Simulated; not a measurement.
Polymorphs of TiAl₂N₃

Computed with DFT PBE, scalar-relativistic, plane waves, PAW. All cells share a 420 eV cutoff and Γ-centred k meshes spaced at most about 0.3 Å⁻¹ (about 0.25 or finer for metals, 2π included). No spin polarisation.

Energies over the elements count from the elements' standard structures at the same level (N₂ as a molecule), with no fitted energy shifts.

Temperature and zero-point effects are left out. The comparison covers the computed candidates alone. For metals, differences of a few meV/atom aren't resolved.

Invented guesses were relaxed alike, and ends that match in structure were merged. ΔE counts from the first row. Coordination counts N atoms around Al and Ti (those within 1.25 times the shortest such distance or 1.15 times the sum of covalent radii). The ends were matched against large subsets of the Crystallography Open Database and the Materials Project, so a missing match doesn't prove that a structure is unreported.

| # | reached from | type and space group | atoms | Å³/atom | coordination | ΔE (meV/atom) | gap on mesh (eV) | in databases |
| --- | --- | --- | --- | --- | --- | --- | --- | --- |
| 1 | Ti and Al ordered on rock salt sites | P-3m1 (No. 164) | 6 | 8.9 | Ti 6, Al 6 | 0 | 0.00 | no match |
| 2 | Ti and Al ordered on zinc blende sites | P3m1 (No. 156) | 6 | 11.2 | Ti 4, Al 4 | 21 | 0.00 | no match |
| 3 | Ti and Al ordered on wurtzite sites | P6_3mc (No. 186) | 12 | 11.2 | Ti 4, Al 4 | 29 | 0.00 | no match |
| 4 | Ti and Al ordered on rock salt sites | I4/mmm (No. 139) | 6 | 8.9 | Ti 6, Al 6 | 42 | 0.00 | no match |

The lowest: Space group P-3m1 (No. 164), trigonal, a = 2.906 Å, c = 7.266 Å. Around Ti lie 6 N at 2.13 Å, 6 Ti at 2.91 Å and 6 Al at 2.97 Å; around Al lie 6 N at 2.03–2.05 Å, 9 Al at 2.89–2.91 Å and 3 Ti at 2.97 Å; around N on a site of symmetry 3m lie 3 Al at 2.03 Å and 3 Ti at 2.13 Å; around N on a site of symmetry -3m lie 6 Al at 2.05 Å. Its energy over the elements is −1.29 eV/atom. A negative formation energy is needed for stability but isn't enough: competing phases decide. An observed structure of this formula, if there is one, may be missing.

```cif
data_structure
_symmetry_space_group_name_H-M 'P 1'
_symmetry_Int_Tables_number 1
_cell_length_a 2.9059
_cell_length_b 2.9059
_cell_length_c 7.2662
_cell_angle_alpha 90.000
_cell_angle_beta 90.000
_cell_angle_gamma 120.000
_cell_volume 53.14
loop_
_atom_site_label
_atom_site_type_symbol
_atom_site_fract_x
_atom_site_fract_y
_atom_site_fract_z
_atom_site_occupancy
Ti1 Ti 0.00000 0.00000 0.50000 1
Al1 Al 0.66667 0.33333 0.83784 1
Al2 Al 0.33333 0.66667 0.16216 1
N1 N 0.33333 0.66667 0.68133 1
N2 N 0.66667 0.33333 0.31867 1
N3 N 0.00000 0.00000 0.00000 1
```

The second: Space group P3m1 (No. 156), trigonal, a = 3.150 Å, c = 7.827 Å. Ti has 4 N at 1.97–2.03 Å; Al on its first site is surrounded by 4 N at 1.91–1.93 Å; Al on its second site is surrounded by 4 N at 1.91–1.93 Å; N on its first site has 3 Al at 1.91 Å and 1 Ti at 2.03 Å; 2 more sites not described. Counting N atoms around Al and Ti, the first has Ti 6, Al 6 and the second has Ti 4, Al 4. Shaken at random and relaxed again, row 2 came back. Cells without such a test can be saddle points.

```yaml
crystal:
  lattice:
    - [3.15048, 0.00000, 0.00000]
    - [-1.57524, 2.72840, 0.00000]
    - [0.00000, 0.00000, 7.82711]
  atoms:
    - { symbol: Ti, position: [0.00000, 0.00000, 0.32992] }
    - { symbol: Al, position: [0.33333, 0.66667, 0.99695] }
    - { symbol: Al, position: [0.66667, 0.33333, 0.67441] }
    - { symbol: N, position: [0.00000, 0.00000, 0.07053] }
    - { symbol: N, position: [0.66667, 0.33333, 0.42728] }
    - { symbol: N, position: [0.33333, 0.66667, 0.75090] }
```

Some candidate types were left out of the draw beforehand, so a known form may be missing.
